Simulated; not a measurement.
A relaxed cell of AlB2N3 is given with its symmetry left out. The cell was found from a structure generator's guess, not taken from experiment.

Level of theory: DFT PBE, scalar-relativistic, plane waves, PAW. Cutoff 420 eV, Γ-centred mesh, Gaussian smearing, no spin polarisation.

```
Al B N
1.0
     4.65462    0.00000    0.00000
    -2.32714    4.03123    0.00000
    -0.37783   -1.89109    7.26805
Al B N
2 4 6
Direct
  0.14021 0.14560 0.88254
  0.55640 0.02106 0.61745
  0.18639 0.32747 0.54591
  0.81539 0.51943 0.95396
  0.47540 0.83923 0.95419
  0.84609 0.64716 0.54596
  0.53045 0.56363 0.96567
  0.89364 0.36027 0.53347
  0.51509 0.60304 0.53443
  0.15179 0.80630 0.96643
  0.74055 0.15181 0.89542
  0.14840 0.01479 0.60457
```

Formation energies are uncorrected and refer to the elements' standard structures at the same level (N₂ as a molecule).

Q: What space group does it have?

A: P1 (No. 1). Conventional cell: a = 4.655 Å, b = 4.655 Å, c = 7.520 Å, α = 101.1°, β = 92.9°, γ = 120.0°. Around Al on its first site lie 3 N at 1.83–1.88 Å and 1 N at 2.07 Å; Al on its second site is surrounded by 3 N at 1.83–1.88 Å and 1 N at 2.07 Å; B on its first site is surrounded by 3 N at 1.44–1.53 Å; N on its first site is surrounded by 2 B at 1.44 Å and 1 Al at 1.83 Å; 8 more sites not described.

Q: How far does it lie from the elements in energy?

A: −1.055 eV/atom. Whether it is stable depends on the other phases of the system, which aren't compared here.

Q: Is it a metal?

A: No, the gap on the 6×6×4 mesh is 3.04 eV.

The last run used a 6×6×4 mesh (in the run's order of axes) for its 12-atom cell and Gaussian smearing of 0.02 eV. Weakly bound directions are ill-defined at this level, which has no dispersion term. Kohn–Sham gaps at this level usually fall short of measured ones. This cell was reached by moving the atoms of another relaxed cell at random and relaxing again, last within the group found; it had no such test of its own.

Wall time of the runs with 12 atoms in the input, where recorded: PBE single point, 18 s; PBE cell relaxation (2 runs), 41 s to 3.7 min each. They ran on one thread of Arm Neoverse V1. Launch command: `dft run input.yaml --threads 1 --pin off --max-ram 2560MiB --backend cpu --events-out ev --progress --plain --runs-dir out`. The times give a sense of scale, and aren't a controlled comparison. The hosts were shared with other jobs. The program was a development build.
